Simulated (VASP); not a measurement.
# CaO in VASP: work function with PBE

Aim: the work function of CaO with PBE.

Program: VASP 6.6.1. These are calculated values, not measurements. Logs are shortened: lines on timing, memory, paths and dates and some standing lists are left out, and cuts for length are marked.

### 1 The slab as given

The cell holds a slab with vacuum, 12 atoms: a = 3.421 Å, b = 3.421 Å, c = 26.095 Å, α = 90.00°, β = 90.00°, γ = 90.00°.

The cell was built by a generator and needn't be a form met in nature.

### 2 Work function, PBE

File INCAR:

```
SYSTEM = CaO
ALGO = Fast
DIPOL = 0.5 0.5 0.500
EDIFF = 1E-6
ENCUT = 520
GGA = PE
IDIPOL = 3
ISIF = 2
ISMEAR = 0
KPAR = 4
LASPH = .True.
LCHARG = .True.
LDIPOL = .True.
LREAL = .False.
LVACPOTAV = .True.
LVHAR = .True.
LWAVE = .False.
NELM = 100
PREC = Accurate
SIGMA = 0.03
```

File KPOINTS:

```
k-points
0
Gamma
  8 8 1
  0 0 0
```

File POSCAR:

```
CaO
1.0
    3.4209260200      0.0000000000      0.0000000000
    0.0000000000      3.4209260200      0.0000000000
    0.0000000000      0.0000000000     26.0948000000
Ca O
6 6
Direct
    0.0000000000      0.0000000000      0.2682526800
    0.5000000000      0.5000000000      0.3609516100
    0.0000000000      0.0000000000      0.4536505400
    0.5000000000      0.5000000000      0.5463494600
    0.0000000000      0.0000000000      0.6390483900
    0.5000000000      0.5000000000      0.7317473200
    0.5000000000      0.5000000000      0.2682526800
    0.0000000000      0.0000000000      0.3609516100
    0.5000000000      0.5000000000      0.4536505400
    0.0000000000      0.0000000000      0.5463494600
    0.5000000000      0.5000000000      0.6390483900
    0.0000000000      0.0000000000      0.7317473200
```

Potentials or basis: VASP PAW PBE potentials, release 64 (Ca_sv, O).

Command:

```console
$ cat potpaw_PBE.64/Ca_sv/POTCAR potpaw_PBE.64/O/POTCAR > POTCAR
$ mpirun -np 4 vasp_std > vasp.out
```

OUTCAR:

```text
SYSTEM = CaO
   EDIFF = 1E-6
   ENCUT = 520
   GGA = PE
   ISIF = 2
   ISMEAR = 0
   LASPH = .True.
   LREAL = .False.
   NELM = 100
   PREC = Accurate

 ion  position               nearest neighbor table
   1  0.000  0.000  0.268-   7 2.42   7 2.42   7 2.42   7 2.42   8 2.42
   2  0.500  0.500  0.361-   8 2.42   8 2.42   8 2.42   8 2.42   9 2.42   7 2.42
   3  0.000  0.000  0.454-  10 2.42   9 2.42   9 2.42   9 2.42   9 2.42   8 2.42
   4  0.500  0.500  0.546-   9 2.42  10 2.42  10 2.42  10 2.42  10 2.42  11 2.42
   5  0.000  0.000  0.639-  11 2.42  11 2.42  11 2.42  11 2.42  12 2.42  10 2.42
   6  0.500  0.500  0.732-  12 2.42  12 2.42  12 2.42  12 2.42  11 2.42
   7  0.500  0.500  0.268-   1 2.42   1 2.42   1 2.42   1 2.42   2 2.42
   8  0.000  0.000  0.361-   2 2.42   2 2.42   2 2.42   2 2.42   3 2.42   1 2.42
   9  0.500  0.500  0.454-   4 2.42   3 2.42   3 2.42   3 2.42   3 2.42   2 2.42
  10  0.000  0.000  0.546-   3 2.42   4 2.42   4 2.42   4 2.42   4 2.42   5 2.42
  11  0.500  0.500  0.639-   5 2.42   5 2.42   5 2.42   5 2.42   6 2.42   4 2.42
  12  0.000  0.000  0.732-   6 2.42   6 2.42   6 2.42   6 2.42   5 2.42

  LATTYP: Found a simple tetragonal cell.
 ALAT       =     3.4209260200
 C/A-ratio  =     7.6279930777

  Lattice vectors:

 A1 = (   3.4209260200,   0.0000000000,   0.0000000000)
 A2 = (   0.0000000000,   3.4209260200,   0.0000000000)
 A3 = (   0.0000000000,   0.0000000000,  26.0948000000)

Analysis of symmetry for initial positions (statically):
=====================================================================
 Subroutine PRICEL returns:
 Original cell was already a primitive cell.

 Routine SETGRP: Setting up the symmetry group for a
 simple tetragonal supercell.

 Subroutine GETGRP returns: Found 16 space group operations
 (whereof  8 operations were pure point group operations)
 out of a pool of 16 trial point group operations.

The static configuration has the point symmetry C_4v.
 The point group associated with its full space group is D_4h.

Analysis of symmetry for dynamics (positions and initial velocities):
=====================================================================
 Subroutine PRICEL returns:
 Original cell was already a primitive cell.

 Routine SETGRP: Setting up the symmetry group for a
 simple tetragonal supercell.

 Subroutine GETGRP returns: Found 16 space group operations
 (whereof  8 operations were pure point group operations)
 out of a pool of 16 trial point group operations.

The dynamic configuration has the point symmetry C_4v.
 The point group associated with its full space group is D_4h.

 Subroutine INISYM returns: Found 16 space group operations
 (whereof  8 operations are pure point group operations),
[... 126 lines left out ...]
     AMIX_MAG =   1.60;   BMIX_MAG =  1.00
  volume/ion in A,a.u.               =      25.45       171.73
  Fermi-wavevector in a.u.,A,eV,Ry     =   1.113144  2.103538 16.858846  1.239090
  Thomas-Fermi vector in A             =   2.249726
   LORBIT       =      0    0 simple, 1 ext, 2 COOP (PROOUT), +10 PAW based schemes
   GGA     = PE    functional components
   LHFCALC =     F    Hartree Fock is set to
   AEXX    =    0.0000 exact exchange contribution
   IVDW    =     0    specifies the selected vdW correction
   LEPSILON=     F    determine dielectric tensor
   LRPA    =     F    only Hartree local field effects (RPA)
 non-spin polarized calculation
 RMM-DIIS sequential band-by-band and
 Gauss-broadening in eV      SIGMA  =   0.03
  energy-cutoff  :      520.00
  volume of cell :      305.38
 maximum number of plane-waves:      8263
 NGX is ok and might be reduce to    28
   NGX = 13   NGY = 13   NGZ = 97

 number of electron      95.9999982 magnetization

 dipolmoment           0.000000      0.000000     -0.000000 electrons x Angstroem

 Free energy of the ion-electron system (eV)
  ---------------------------------------------------
  ext. energy  EPLUGINS =         0.00000000
  ---------------------------------------------------
  free energy    TOTEN  =       -75.88766854 eV

  energy without entropy =      -75.88766854  energy(sigma->0) =      -75.88766854

 E-fermi :  -0.3012     XC(G=0):  -6.3190

 val. band max:       -0.4931244014   @ k =   0.0000   0.0000   0.0000
 cond. band min:       2.4858730269   @ k =   0.0000   0.0000   0.0000
 fundamental gap:      2.9789974283
 Fermi energy:        -0.3012334316

 k-point     1 :       0.0000    0.0000    0.0000
  band No.  band energies     occupation
      1     -38.7095      2.00000
      2     -38.7095      2.00000
      3     -38.3705      2.00000
      4     -38.3168      2.00000
      5     -38.2492      2.00000
      6     -38.2419      2.00000
[... 889 lines left out ...]
     56       5.8191      0.00000
     57       7.0582      0.00000

------------------------ aborting loop because EDIFF is reached ----------------------------------------

  FORCE on cell =-STRESS in cart. coord.  units (eV):
  Direction    XX          YY          ZZ          XY          YZ          ZX
  --------------------------------------------------------------------------------------
  -------------------------------------------------------------------------------------
  Total       -3.1132170     -3.1132170     -1.1506643      0.0000000     -0.0000000      0.0000000
  in kB      -16.3334766    -16.3334766     -6.0369541      0.0000000     -0.0000000      0.0000000
  external PRESSURE =     -12.9013024 kB  Pullay stress =       0.0000000 kB

 VOLUME and BASIS-vectors are now :
 -----------------------------------------------------------------------------
  energy-cutoff  :      520.00
  volume of cell :      305.38
      direct lattice vectors                 reciprocal lattice vectors
     3.420926020  0.000000000  0.000000000     0.292318511  0.000000000  0.000000000
     0.000000000  3.420926020  0.000000000     0.000000000  0.292318511  0.000000000
     0.000000000  0.000000000 26.094800000     0.000000000  0.000000000  0.038321811

 POSITION                                       TOTAL-FORCE (eV/Angst)
 -----------------------------------------------------------------------------------
      0.00000      0.00000      7.00000         0.000000      0.000000      0.040602
      1.71046      1.71046      9.41896         0.000000     -0.000000     -0.117027
      0.00000      0.00000     11.83792         0.000000     -0.000000     -0.002938
      1.71046      1.71046     14.25688         0.000000      0.000000      0.002938
      0.00000      0.00000     16.67584         0.000000      0.000000      0.117027
      1.71046      1.71046     19.09480         0.000000     -0.000000     -0.040602
      1.71046      1.71046      7.00000         0.000000     -0.000000      0.193506
      0.00000      0.00000      9.41896         0.000000      0.000000     -0.142631
      1.71046      1.71046     11.83792         0.000000     -0.000000      0.016610
      0.00000      0.00000     14.25688         0.000000      0.000000     -0.016610
      1.71046      1.71046     16.67584         0.000000     -0.000000      0.142631
      0.00000      0.00000     19.09480         0.000000      0.000000     -0.193506
 -----------------------------------------------------------------------------------
    total drift:                                0.000000      0.000000      0.000000

  FREE ENERGIE OF THE ION-ELECTRON SYSTEM (eV)
  ---------------------------------------------------
  free  energy   TOTEN  =       -75.8876685434 eV

  energy  without entropy=      -75.8876685434  energy(sigma->0) =      -75.88766854

 vacuum level on the upper side and lower side of the slab         3.614         3.614
```

OSZICAR:

```text
N       E                     dE             d eps       ncg     rms          rms(c)
DAV:   1     0.112614522176E+04    0.11261E+04   -0.49681E+04  1838   0.159E+03
DAV:   2     0.199103707171E+02   -0.11062E+04   -0.10833E+04  2186   0.476E+02
DAV:   3    -0.813059413181E+02   -0.10122E+03   -0.10046E+03  2297   0.131E+02
[... 20 lines left out ...]
RMM:  24    -0.758876519670E+02   -0.40182E-05   -0.43474E-05  2582   0.181E-02    0.575E-03
RMM:  25    -0.758876642707E+02   -0.12304E-04   -0.26979E-05  2380   0.136E-02    0.741E-03
RMM:  26    -0.758876660905E+02   -0.18198E-05   -0.14421E-05  2084   0.103E-02    0.887E-03
RMM:  27    -0.758876686052E+02   -0.25148E-05   -0.11661E-05  2233   0.980E-03    0.138E-02
RMM:  28    -0.758876681859E+02    0.41936E-06   -0.11803E-05  2474   0.117E-02    0.523E-03
RMM:  29    -0.758876685434E+02   -0.35749E-06   -0.29968E-06  1555   0.569E-03
   1 F= -.75887669E+02 E0= -.75887669E+02  d E =-.919970E-21
```

stdout:

```text
POSCAR found type information on POSCAR CaO
 POSCAR found :  2 types and      12 ions
 scaLAPACK will be used
 LDA part: xc-table for (Slater+PW92), standard interpolation
 POSCAR, INCAR and KPOINTS ok, starting setup
 FFT: planning ... GRIDC
[... 22 lines left out ...]
|           W    W  A    A  R    R  N    N  II  N    N   GGGG   !!!           |
|                                                                             |
|     Did not find any points to average over, which means that no vacuum     |
|     field-free region was found. Please increase the size of  your cell     |
|     in the dimension of the dipole correction to obtain accurate            |
|     workfunction values.                                                    |
|                                                                             |
 -----------------------------------------------------------------------------
```

It took 2.7 min on 4 MPI ranks of AMD EPYC 9R14 (Zen 4), shared host; peak memory 0.48 GiB.

Results:

* Free energy: -75.8877 eV
* Largest force: 0.194 eV/Å
* Band gap on the k mesh: 2.98 eV, direct
* Ionisation potential of the upper face: 4.11 eV

Forces on the atoms (eV/Å):
```
Ca   0.000  0.000  0.041
Ca   0.000  0.000 -0.117
Ca   0.000  0.000 -0.003
Ca   0.000  0.000  0.003
Ca   0.000  0.000  0.117
Ca   0.000  0.000 -0.041
O    0.000  0.000  0.194
O    0.000  0.000 -0.143
O    0.000  0.000  0.017
O    0.000  0.000 -0.017
O    0.000  0.000  0.143
O    0.000  0.000 -0.194
```
